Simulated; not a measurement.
Method: DFT PBE, scalar-relativistic, plane waves, PAW. All cells share a 420 eV cutoff and Γ-centred k meshes spaced at most about 0.3 Å⁻¹ (about 0.25 or finer for metals, 2π included). No spin polarisation in the final relaxations.

Temperature and zero-point effects are left out.

Compare these two cells of KSn4O, each relaxed at this level.

A.

```cif
data_structure
_symmetry_space_group_name_H-M 'P6/mmm'
_symmetry_Int_Tables_number 191
_cell_length_a 5.1412
_cell_length_b 5.1412
_cell_length_c 6.8116
_cell_angle_alpha 90.000
_cell_angle_beta 90.000
_cell_angle_gamma 120.000
_cell_volume 155.92
loop_
_atom_site_label
_atom_site_type_symbol
_atom_site_symmetry_multiplicity
_atom_site_Wyckoff_symbol
_atom_site_fract_x
_atom_site_fract_y
_atom_site_fract_z
_atom_site_occupancy
K1 K 1 b 0.00000 0.00000 0.50000 1
Sn1 Sn 4 h 0.33333 0.66667 0.79110 1
O1 O 1 a 0.00000 0.00000 0.00000 1
```

B.

```cif
data_structure
_symmetry_space_group_name_H-M 'P6/mmm'
_symmetry_Int_Tables_number 191
_cell_length_a 5.1795
_cell_length_b 5.1795
_cell_length_c 11.1709
_cell_angle_alpha 90.000
_cell_angle_beta 90.000
_cell_angle_gamma 120.000
_cell_volume 259.53
loop_
_atom_site_label
_atom_site_type_symbol
_atom_site_symmetry_multiplicity
_atom_site_Wyckoff_symbol
_atom_site_fract_x
_atom_site_fract_y
_atom_site_fract_z
_atom_site_occupancy
K1 K 1 b 0.00000 0.00000 0.50000 1
Sn1 Sn 2 e 0.00000 0.00000 0.81964 1
Sn2 Sn 2 c 0.33333 0.66667 0.00000 1
O1 O 1 a 0.00000 0.00000 0.00000 1
```

Problem. Which form is favoured at zero pressure, and by what margin per atom?

Solution. A is lower, by 21 meV/atom. A has space group P6/mmm (No. 191), 26.0 Å³/atom and no gap on its mesh; B has space group P6/mmm (No. 191), 43.3 Å³/atom and no gap. The shortest distance is 2.85 Å (Sn–Sn) in A and 2.01 Å (Sn–O) in B. The denser one is the lower, and pressure would at first widen the difference. Even the lower one lies +0.04 eV/atom against the reference forms of the elements (uncorrected), a margin that errors in the energy of the gaseous reference can exceed. In A, K is surrounded by 2 O at 3.41 Å and 12 Sn at 3.57 Å; around Sn lie 4 Sn at 2.85–2.97 Å, 3 O at 3.29 Å and 3 K at 3.57 Å; O has 12 Sn at 3.29 Å and 2 K at 3.41 Å. In B, K has 2 Sn at 3.57 Å; around Sn on a site of symmetry 6mm lie 1 O at 2.01 Å, 1 K at 3.57 Å and 6 Sn at 3.61 Å; around O lie 2 Sn at 2.01 Å and 6 Sn at 2.99 Å; 1 more site not described. Both come from invented guesses. A third cell relaxed alike, in P4/mmm, lies 249 meV/atom below the lower of the two.

A magnetic state wasn't ruled out in cells without spin, among them P6/mmm at 26.0 Å³/atom, P6/mmm at 43.3 Å³/atom. Cells relaxed within their symmetry can be saddle points.

Run times: 3 of the runs behind this (PBE cell relaxation; inputs of 6 atoms) needed 89 s to 3 min of wall time each, on one thread of Arm Neoverse V2. Launch command: `dft run input.yaml --threads 1 --pin off --max-ram 2560MiB --backend cpu --events-out ev --progress --plain --runs-dir out`. The hosts were shared, so the times are rough. The program was a development build.
